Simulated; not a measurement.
**CuCl: response at fixed volumes**

The task, for CuCl: find the volume at zero pressure and see how it responds at chosen volumes.

Program: an electronic-structure code. Level of theory: DFT LDA, scalar-relativistic, plane waves, PAW. These are calculated values, not measurements.

1 further run of the same task is left out (it didn't finish).

## 1. The starting structure

It takes space group F-43m (No. 216, cubic). The conventional cell has a = 5.541 Å, b = 5.541 Å, c = 5.541 Å, α = 90.00°, β = 90.00°, γ = 90.00°. Cu (site symmetry -43m) has 4 Cl at 2.40 Å as nearest neighbours. Cl (site symmetry -43m) is surrounded by 4 Cu at 2.40 Å.

Structure file:

```
CELL_PARAMETERS angstrom
0.00000 2.77059 2.77059
2.77059 0.00000 2.77059
2.77059 2.77059 0.00000
ATOMIC_POSITIONS crystal
Cu 0.00000 0.00000 0.00000
Cl 0.25000 0.25000 0.25000
```

This is a trial structure built by rule; it need not be a known or stable form of this composition.

The cell is the ideal cubic zincblende prototype; whether it is the stable structure of this composition wasn't checked.

## 2. Seeking zero pressure, try 1

Input file input.yaml:

```yaml
crystal:
  lattice:
    - [0.0, 2.7705884718, 2.7705884718]
    - [2.7705884718, 0.0, 2.7705884718]
    - [2.7705884718, 2.7705884718, 0.0]
  atoms:
    - { symbol: Cu, position: [0.0, 0.0, 0.0] }
    - { symbol: Cl, position: [0.25, 0.25, 0.25] }
basis:
  ecutwfc: 420
kpoints:
  mp_grid: { grid: [6, 6, 6] }
hamiltonian:
  xc: lda
scf:
  occupations: { method: gaussian, width: 0.05 }
output:
  forces: true
  stress: true
  eigenvalues: true
```

The run is started by

```
dft run input.yaml --threads 1 --pin off --max-ram 1228MiB --backend cpu --events-out ev --progress --plain --runs-dir out
```

Output, cut to the lines that bear on the results:

```text
[...]
SCF converged after 7 iterations
Free energy (F): -7600.331238 eV
[...]
E sigma→0 (E₀):  -7600.331238 eV
Entropy (-TS):   -0.000000 eV (-0.000 meV/atom)
Fermi energy:    6.166920 eV
[...]
--- Forces (eV/Å), atoms counted from 1 ---
  atom   1  Cu    -0.00000000     0.00000000    -0.00000000
  atom   2  Cl    -0.00000000     0.00000000     0.00000000
[...]
--- Stress (GPa, compression-positive) ---
       -8.642725       0.000000      -0.000000
        0.000000      -8.642725       0.000000
       -0.000000       0.000000      -8.642725
  P = ⅓ Tr σ = -8.6427 GPa (-86.427 kbar)
--- Band table (eV; the first three rows and the last of 16) ---
  k-point 0: bands = ["-104.0505", "-61.9177", "-61.9177", "-61.9177", "-10.4504", "1.4892", "1.4892", "1.4892", "4.6989", "4.6989", "6.0258", "6.0258", "6.0258", "6.2986", "12.6257", "12.6257", "12.6257"]
[...]
```

Wall time 2.6 s (1 thread of an Arm CPU, shared host); peak memory 0.34 GiB.

## 3. Seeking zero pressure, try 2

Edit input.yaml of step 2 so:

```diff
@@ -2,5 +2,5 @@
   lattice:
-    - [0.0, 2.7705884718, 2.7705884718]
-    - [2.7705884718, 0.0, 2.7705884718]
-    - [2.7705884718, 2.7705884718, 0.0]
+    - [0.0, 2.702409374, 2.702409374]
+    - [2.702409374, 0.0, 2.702409374]
+    - [2.702409374, 2.702409374, 0.0]
   atoms:
```

The run is started by

```
dft run input.yaml --threads 1 --pin off --max-ram 1228MiB --backend cpu --events-out ev --progress --plain --runs-dir out
```

Output, cut to the lines that bear on the results:

```text
[...]
SCF converged after 7 iterations
Free energy (F): -7600.475763 eV
[...]
E sigma→0 (E₀):  -7600.475763 eV
Fermi energy:    7.196421 eV
[...]
--- Forces (eV/Å), atoms counted from 1 ---
  atom   1  Cu    -0.00000000     0.00000000     0.00000000
  atom   2  Cl    -0.00000000     0.00000000     0.00000000
[...]
--- Stress (GPa, compression-positive) ---
       -6.247592      -0.000000      -0.000000
       -0.000000      -6.247592       0.000000
       -0.000000       0.000000      -6.247592
  P = ⅓ Tr σ = -6.2476 GPa (-62.476 kbar)
--- Band table (eV; the first three rows and the last of 16) ---
  k-point 0: bands = ["-103.2982", "-61.1640", "-61.1640", "-61.1640", "-9.8639", "2.1297", "2.1297", "2.1297", "5.4335", "5.4335", "6.9944", "6.9944", "6.9944", "7.3917", "13.5794", "13.5794", "13.5794"]
[...]
```

Wall time 2.5 s (1 thread of an Arm CPU, shared host); peak memory 0.34 GiB.

## 4. Seeking zero pressure, try 3

Edit input.yaml of step 3 so:

```diff
@@ -2,5 +2,5 @@
   lattice:
-    - [0.0, 2.702409374, 2.702409374]
-    - [2.702409374, 0.0, 2.702409374]
-    - [2.702409374, 2.702409374, 0.0]
+    - [0.0, 2.5932178141, 2.5932178141]
+    - [2.5932178141, 0.0, 2.5932178141]
+    - [2.5932178141, 2.5932178141, 0.0]
   atoms:
```

The run is started by

```
dft run input.yaml --threads 1 --pin off --max-ram 1228MiB --backend cpu --events-out ev --progress --plain --runs-dir out
```

Output, cut to the lines that bear on the results:

```text
[...]
SCF converged after 7 iterations
Free energy (F): -7600.565238 eV
[...]
E sigma→0 (E₀):  -7600.565238 eV
Fermi energy:    9.103729 eV
[...]
--- Forces (eV/Å), atoms counted from 1 ---
  atom   1  Cu    -0.00000000     0.00000000    -0.00000000
  atom   2  Cl    -0.00000000     0.00000000     0.00000000
[...]
--- Stress (GPa, compression-positive) ---
        0.950422       0.000000      -0.000000
        0.000000       0.950422       0.000000
       -0.000000       0.000000       0.950422
  P = ⅓ Tr σ = 0.9504 GPa (9.504 kbar)
--- Band table (eV; the first three rows and the last of 16) ---
  k-point 0: bands = ["-101.9569", "-59.8212", "-59.8212", "-59.8212", "-8.7992", "3.2953", "3.2953", "3.2953", "6.7378", "6.7378", "8.7720", "8.7720", "8.7720", "9.4313", "15.3046", "15.3046", "15.3046"]
[...]
```

Run time: 2.4 s. Hardware: 1 thread of an Arm CPU, shared host; peak memory 0.33 GiB.

## 5. Coarse point 4 of the search for the rest volume

Edit input.yaml of step 4 so:

```diff
@@ -2,5 +2,5 @@
   lattice:
-    - [0.0, 2.5932178141, 2.5932178141]
-    - [2.5932178141, 0.0, 2.5932178141]
-    - [2.5932178141, 2.5932178141, 0.0]
+    - [0.0, 2.6043881916, 2.6043881916]
+    - [2.6043881916, 0.0, 2.6043881916]
+    - [2.6043881916, 2.6043881916, 0.0]
   atoms:
```

The run is started by

```
dft run input.yaml --threads 1 --pin off --max-ram 1228MiB --backend cpu --events-out ev --progress --plain --runs-dir out
```

Output, cut to the lines that bear on the results:

```text
[...]
SCF converged after 7 iterations
Free energy (F): -7600.566489 eV
[...]
E sigma→0 (E₀):  -7600.566489 eV
Fermi energy:    8.892352 eV
[...]
--- Forces (eV/Å), atoms counted from 1 ---
  atom   1  Cu    -0.00000000     0.00000000     0.00000000
  atom   2  Cl    -0.00000000     0.00000000     0.00000000
[...]
--- Stress (GPa, compression-positive) ---
       -0.036363       0.000000      -0.000000
        0.000000      -0.036363       0.000000
       -0.000000       0.000000      -0.036363
  P = ⅓ Tr σ = -0.0364 GPa (-0.364 kbar)
--- Band table (eV; the first three rows and the last of 16) ---
  k-point 0: bands = ["-102.1027", "-59.9671", "-59.9671", "-59.9671", "-8.9158", "3.1675", "3.1675", "3.1675", "6.5964", "6.5964", "8.5758", "8.5758", "8.5758", "9.2046", "15.1157", "15.1157", "15.1157"]
[...]
```

It took 2.4 s on 1 thread of an Arm CPU, shared host; peak memory 0.34 GiB.

Symmetry fixes shape and atoms, so only the volume is sought, on a coarse mesh:

| try | volume (Å³/atom) | pressure (GPa) |
| --- | --- | --- |
| 1 | 21.267 | -8.64 |
| 2 | 19.736 | -6.25 |
| 3 | 17.439 | 0.95 |
| 4 | 17.665 | -0.04 |

## 6. Single point at 1.054 V0

Input file input.yaml:

```yaml
crystal:
  lattice:
    - [0.0, 2.6504, 2.6504]
    - [2.6504, 0.0, 2.6504]
    - [2.6504, 2.6504, 0.0]
  atoms:
    - { symbol: Cu, position: [0.0, 0.0, 0.0] }
    - { symbol: Cl, position: [0.25, 0.25, 0.25] }
basis:
  ecutwfc: 420
kpoints:
  mp_grid: { grid: [10, 10, 10] }
hamiltonian:
  xc: lda
scf:
  occupations: { method: gaussian, width: 0.02 }
output:
  forces: true
  stress: true
  eigenvalues: true
```

The run is started by

```
dft run input.yaml --threads 1 --pin off --max-ram 1228MiB --backend cpu --events-out ev --progress --plain --runs-dir out
```

Output, cut to the lines that bear on the results:

```text
Warning: RAYON_NUM_THREADS=1 ignored (pool sized by the plan → 1); use --threads N
[...]
Pseudopotentials: kind: paw
Pseudopotential: Cu, paw, valence charge 19, recommended cutoff 420 eV (normal), Cu.paw
Pseudopotential: Cl, paw, valence charge 7, recommended cutoff 420 eV (normal), Cl.paw
Functional definition: SPW92
[...]
Crystal: 2 atoms, lattice volume = 37.236 Å³
Basis set: ecut = 420 eV, 725 PW (Γ)
Bands: 17, of which v1, the nominal top of the filled ones, is band 13 counted from 1 (12 counted from 0)
Symmetry: 24 space group operations
Space group: F-43m (ITA 216), of the structure as read, at distance tolerance 3.3e-5 Å
k-points: 47 of 1000 (time reversal used)
[...]
SCF iter   1: F=—  HF=-7600.562184 eV  |F-HF|=—  |Δ(HF+E_count)|=         —  Δρ=1.74e-2  dr2=6.10e-2  ethr=1.77e-3  ⟨swp⟩=5.9  Hψ=4191  notcnv=0
[...]
SCF iter   7: F=-7600.546026 eV  HF=-7600.546026 eV  |F-HF|=7.73e-11  |Δ(HF+E_count)|=   8.49e-9  Δρ=2.58e-6  dr2=9.89e-10  ethr=1.04e-10  ⟨swp⟩=2.0  Hψ=2733  notcnv=0
[...]
SCF converged after 7 iterations
Free energy (F): -7600.546026 eV
[...]
E sigma→0 (E₀):  -7600.546026 eV
Fermi energy:    8.058218 eV
[...]
--- Forces (eV/Å), atoms counted from 1 ---
  atom   1  Cu    -0.00000000     0.00000000     0.00000000
  atom   2  Cl    -0.00000000     0.00000000     0.00000000
[...]
--- Stress (GPa, compression-positive) ---
       -3.453961       0.000000      -0.000000
        0.000000      -3.453961       0.000000
       -0.000000       0.000000      -3.453961
  P = ⅓ Tr σ = -3.4540 GPa (-34.540 kbar)
--- Band table (eV; the first three rows and the last of 47) ---
  k-point 0: bands = ["-102.6853", "-60.5501", "-60.5501", "-60.5501", "-9.3788", "2.6605", "2.6605", "2.6605", "6.0312", "6.0312", "7.8007", "7.8007", "7.8007", "8.3149", "14.3677", "14.3677", "14.3677"]
[...]
```

Run time: 6.1 s. Hardware: 1 thread of an Arm CPU, shared host; peak memory 0.37 GiB.

## 7. Phonons at Γ at 1.054 V0

Edit input.yaml of step 6 so:

```diff
@@ -15,6 +15,9 @@
 scf:
-  occupations: { method: gaussian, width: 0.02 }
+  occupations: { method: fixed }
 output:
-  forces: true
-  stress: true
   eigenvalues: true
+phonons:
+  method: dfpt
+  dielectric: true
+  rigid_motions: translations
+  eigenvectors: true
```

The run is started by

```
dft run input.yaml --threads 1 --pin off --max-ram 1228MiB --backend cpu --events-out ev --progress --plain --runs-dir out
```

Output:

```text
Warning: RAYON_NUM_THREADS=1 ignored (pool sized by the plan → 1); use --threads N
Engine: dft, aarch64-unknown-linux-gnu
Pseudopotentials: kind: paw
Pseudopotential: Cu, paw, valence charge 19, recommended cutoff 420 eV (normal), Cu.paw
Pseudopotential: Cl, paw, valence charge 7, recommended cutoff 420 eV (normal), Cl.paw
Functional definition: SPW92
  exchange = slater_x
  correlation = pw_c
Crystal: 2 atoms, lattice volume = 37.236 Å³
Basis set: ecut = 420 eV, 725 PW (Γ), exchange–correlation on 54×54×54 points (8 copies of the dense FFT grid, shifted against one another)
Bands: 17, of which v1, the nominal top of the filled ones, is band 13 counted from 1 (12 counted from 0)
Symmetry: 24 space group operations
k-points: 171 of 1000 (irreducible under 4 space group operations, time reversal used)
Non-local potential: Cu, projectors of the file, l = 0: 3, l = 1: 2, l = 2: 3, l = 3: 1
Non-local potential: Cl, projectors of the file, l = 0: 2, l = 1: 2, l = 2: 2
PAW form: soft (Blöchl's): semilocal exchange-correlation on the pseudo side does not see the compensation charge
PAW frozen core: Cu, regenerated for the run's functional, and the local potential with it (the file was generated under x = pbe(κ = 0.804, μ = 0.2195149727645171), c = pbe(β = 0.06672455060314922))
PAW frozen core: Cl, regenerated for the run's functional, and the local potential with it (the file was generated under x = pbe(κ = 0.804, μ = 0.2195149727645171), c = pbe(β = 0.06672455060314922))
PAW one-centre angular grid: Cu, 590 points (default); XC on 64 Gauss nodes
PAW one-centre angular grid: Cl, 110 points (default); XC on 64 Gauss nodes
Initial density: superposition of atomic densities (neutral atoms: chi_scale 0, normalization atom), corrected by the library's trained network
Initial wavefunctions: pseudopotential atomic-orbital guess
Functional: x = slater, c = lda
SCF iter   1: F=—  HF=-7600.562333 eV  |F-HF|=—  |Δ(HF+E_count)|=         —  Δρ=1.75e-2  dr2=6.16e-2  ethr=1.77e-3  ⟨swp⟩=5.1  Hψ=12985  notcnv=0  defer=327
preconditioner: auto → none  [insulator: Δε(μ)=0.333 eV  Ē_g=10.521 eV  n_scr=14 (ndim 8)  ℏωp=25.8 eV  f_vac=0.124  ε∞_Penn≈7.0]
SCF iter   2: F=—  HF=-7600.566787 eV  |F-HF|=—  |Δ(HF+E_count)|=   4.45e-3  Δρ=1.73e-2  dr2=7.16e-2  ethr=2.37e-4  ⟨swp⟩=2.0  Hψ=6679  notcnv=0  defer=336
SCF iter   3: F=—  HF=-7600.546396 eV  |F-HF|=—  |Δ(HF+E_count)|=   2.04e-2  Δρ=3.48e-3  dr2=1.91e-3  ethr=2.37e-4  ⟨swp⟩=2.1  Hψ=4190  notcnv=0  defer=336
SCF iter   4: F=—  HF=-7600.546067 eV  |F-HF|=—  |Δ(HF+E_count)|=   3.29e-4  Δρ=1.14e-3  dr2=1.90e-4  ethr=7.35e-6  ⟨swp⟩=2.0  Hψ=4601  notcnv=0  defer=340
SCF iter   5: F=—  HF=-7600.546031 eV  |F-HF|=—  |Δ(HF+E_count)|=   3.62e-5  Δρ=4.78e-5  dr2=6.06e-7  ethr=7.30e-7  ⟨swp⟩=1.5  Hψ=3699  notcnv=0  defer=128
SCF iter   6: F=—  HF=-7600.546026 eV  |F-HF|=—  |Δ(HF+E_count)|=   4.54e-6  Δρ=1.38e-5  dr2=4.07e-8  ethr=2.33e-9  ⟨swp⟩=2.5  Hψ=5033  notcnv=0
SCF iter   7: F=—  HF=-7600.546026 eV  |F-HF|=—  |Δ(HF+E_count)|=   1.16e-8  Δρ=2.33e-6  dr2=9.05e-10  ethr=1.56e-10  ⟨swp⟩=2.2  Hψ=4321  notcnv=0
SCF iter   8: F=-7600.546026 eV  HF=-7600.546026 eV  |F-HF|=1.09e-11  |Δ(HF+E_count)|=  4.55e-11  Δρ=2.46e-7  dr2=1.34e-11  ethr=1.00e-12  ⟨swp⟩=7.8  Hψ=16901  notcnv=0
SCF 1 converged in 8 iterations: F = -7600.546026 eV  dr2 = 1.34e-11
NSCF: frozen V_eff on 2 k-points
DFPT response loops at Γ: preconditioner auto → none (the input reference at scf.mixing.eps_inf says where Resta's filter doesn't serve); β = 0.50; Broyden in place of MSR1
── the response to a field inside a basis, on 12×12×12 k-points: an SCF that follows is theirs, and a resumed run solves both again ──
Bands: 14, of which v1, the nominal top of the filled ones, is band 13 counted from 1 (12 counted from 0)
k-points: 182
Initial density: handed on by an earlier stage of this run
Initial wavefunctions: pseudopotential atomic-orbital guess (no wavefunctions were taken with the density)
Eigensolver: Dense (182 Hₖ)
SCF iter   1: F=—  HF=-7600.545416 eV  |F-HF|=—  |Δ(HF+E_count)|=         —  Δρ=1.81e-4  dr2=1.81e-6  ethr=1.00e-1
preconditioner: auto → none  [insulator: Δε(μ)=0.577 eV  Ē_g=8.139 eV  n_scr=14 (ndim 8)  ℏωp=25.8 eV  f_vac=0.114  ε∞_Penn≈11.1]
SCF iter   2: F=—  HF=-7600.545417 eV  |F-HF|=—  |Δ(HF+E_count)|=   6.88e-7  Δρ=2.02e-4  dr2=8.73e-6  ethr=6.96e-9
SCF iter   3: F=—  HF=-7600.545419 eV  |F-HF|=—  |Δ(HF+E_count)|=   2.15e-6  Δρ=2.23e-4  dr2=1.09e-5  ethr=6.96e-9
SCF iter   4: F=-7600.545416 eV  HF=-7600.545416 eV  |F-HF|=4.55e-11  |Δ(HF+E_count)|=   3.17e-6  Δρ=1.15e-5  dr2=1.30e-8  ethr=6.96e-9
SCF 1 converged in 4 iterations: F = -7600.545416 eV  dr2 = 1.30e-8
DFPT response loops at Γ: mixed as the last ones told, above
Step cancelled. What follows is not a result of the run: it is the report of the run's own solve, on kpoints, which converged after 8 SCF iterations.
Free energy (F): -7600.546026 eV
Harris-Foulkes:  -7600.546026 eV  (|F-HF|=1.09e-11)
Internal energy: -7600.546026 eV  (E = F + TS)
E sigma→0 (E₀):  -7600.546026 eV
Fermi energy:    7.800681 eV
--- Per-component energies (eV) ---
  E_band       = -509.161610
  E_kinetic    = 462.758632
  E_local      = -5770.031998  (includes V_loc(G=0)·N_el)
  E_nonlocal   = 440.374918
  E_hartree    = 2533.478851
  E_xc         = -192.731177
  E_vxc        = -234.053372  (∫ρ·V_xc dr)
  E_paw        = -2232.066791  (= ΣΔE_a)
  E_vpaw       = -475.168125  (= ΣTr[D̂ρ^β])
  E_aug_tail   = 0.000295  (compensation charges beyond the density's cutoff)
  E_ewald      = -2842.968908
  E_core_change = 0.640152  (= ΣΔE_core)
  E_smearing   = -0.000000  (= −TS)
  E_closure    = 0.000000  (closes the sum)
  Σ components = -7600.546026   (vs F -7600.546026, Δ=0.00e0)
--- Band table (eV; the first three rows and the last of 171) ---
  k-point 0: bands = ["-102.6853", "-60.5501", "-60.5501", "-60.5501", "-9.3788", "2.6605", "2.6605", "2.6605", "6.0312", "6.0312", "7.8007", "7.8007", "7.8007", "8.3149", "14.3677", "14.3677", "14.3677"]
  k-point 1: bands = ["-102.6853", "-60.5501", "-60.5501", "-60.5501", "-9.3308", "2.4488", "2.6660", "2.6660", "6.0237", "6.0237", "7.4630", "7.7434", "7.7434", "8.8353", "14.1366", "14.5130", "14.5130"]
  k-point 2: bands = ["-102.6852", "-60.5503", "-60.5501", "-60.5501", "-9.2015", "1.9482", "2.6789", "2.6789", "6.0158", "6.0158", "7.0131", "7.5918", "7.5918", "9.6691", "13.8102", "14.8093", "14.8093"]
  k-point 170: bands = ["-102.6853", "-60.5507", "-60.5505", "-60.5504", "-8.6715", "1.4487", "1.7960", "2.5377", "5.8105", "5.9685", "6.2401", "6.4940", "6.8684", "12.8575", "13.0529", "14.7687", "16.1749"]
End of that report.
Error: SIGTERM received: cancelled by the caller ahead of an NSCF pass
The harmonic force constants that this run solved are whole in <dir>
```

It took 2.7 min on 1 thread of an Arm CPU, shared host.

Time ran out before the run ended; nothing from it is used below.

## 8. Single point at 0.880 V0

Input file input.yaml:

```yaml
crystal:
  lattice:
    - [0.0, 2.4957, 2.4957]
    - [2.4957, 0.0, 2.4957]
    - [2.4957, 2.4957, 0.0]
  atoms:
    - { symbol: Cu, position: [0.0, 0.0, 0.0] }
    - { symbol: Cl, position: [0.25, 0.25, 0.25] }
basis:
  ecutwfc: 420
kpoints:
  mp_grid: { grid: [10, 10, 10] }
hamiltonian:
  xc: lda
scf:
  occupations: { method: gaussian, width: 0.02 }
output:
  forces: true
  stress: true
  eigenvalues: true
```

The run is started by

```
dft run input.yaml --threads 1 --pin off --max-ram 1228MiB --backend cpu --events-out ev --progress --plain --runs-dir out
```

Output, cut to the lines that bear on the results:

```text
Warning: RAYON_NUM_THREADS=1 ignored (pool sized by the plan → 1); use --threads N
[...]
Pseudopotentials: kind: paw
Pseudopotential: Cu, paw, valence charge 19, recommended cutoff 420 eV (normal), Cu.paw
Pseudopotential: Cl, paw, valence charge 7, recommended cutoff 420 eV (normal), Cl.paw
Functional definition: SPW92
[...]
Crystal: 2 atoms, lattice volume = 31.089 Å³
Basis set: ecut = 420 eV, 609 PW (Γ)
Bands: 17, of which v1, the nominal top of the filled ones, is band 13 counted from 1 (12 counted from 0)
Symmetry: 24 space group operations
Space group: F-43m (ITA 216), of the structure as read, at distance tolerance 3.1e-5 Å
k-points: 47 of 1000 (time reversal used)
[...]
SCF iter   1: F=—  HF=-7600.436773 eV  |F-HF|=—  |Δ(HF+E_count)|=         —  Δρ=2.20e-2  dr2=7.87e-2  ethr=1.77e-3  ⟨swp⟩=6.1  Hψ=4364  notcnv=0
[...]
SCF iter   7: F=-7600.416801 eV  HF=-7600.416801 eV  |F-HF|=5.37e-10  |Δ(HF+E_count)|=   2.70e-9  Δρ=1.79e-6  dr2=7.22e-10  ethr=1.27e-10  ⟨swp⟩=2.1  Hψ=2564  notcnv=0
[...]
SCF converged after 7 iterations
Free energy (F): -7600.416801 eV
[...]
E sigma→0 (E₀):  -7600.416801 eV
Fermi energy:    11.126823 eV
[...]
--- Forces (eV/Å), atoms counted from 1 ---
  atom   1  Cu    -0.00000000     0.00000000    -0.00000000
  atom   2  Cl    -0.00000000     0.00000000     0.00000000
[...]
--- Stress (GPa, compression-positive) ---
       13.036858       0.000000      -0.000000
        0.000000      13.036858       0.000000
       -0.000000       0.000000      13.036858
  P = ⅓ Tr σ = 13.0369 GPa (130.369 kbar)
--- Band table (eV; the first three rows and the last of 47) ---
  k-point 0: bands = ["-100.5902", "-58.4547", "-58.4547", "-58.4547", "-7.6981", "4.5020", "4.5020", "4.5020", "8.0591", "8.0591", "10.6456", "10.6456", "10.6456", "11.6076", "17.0909", "17.0909", "17.0909"]
[...]
```

Wall time 4.8 s (1 thread of an Arm CPU, shared host); peak memory 0.36 GiB.

(Continued in part 2 of 2.)
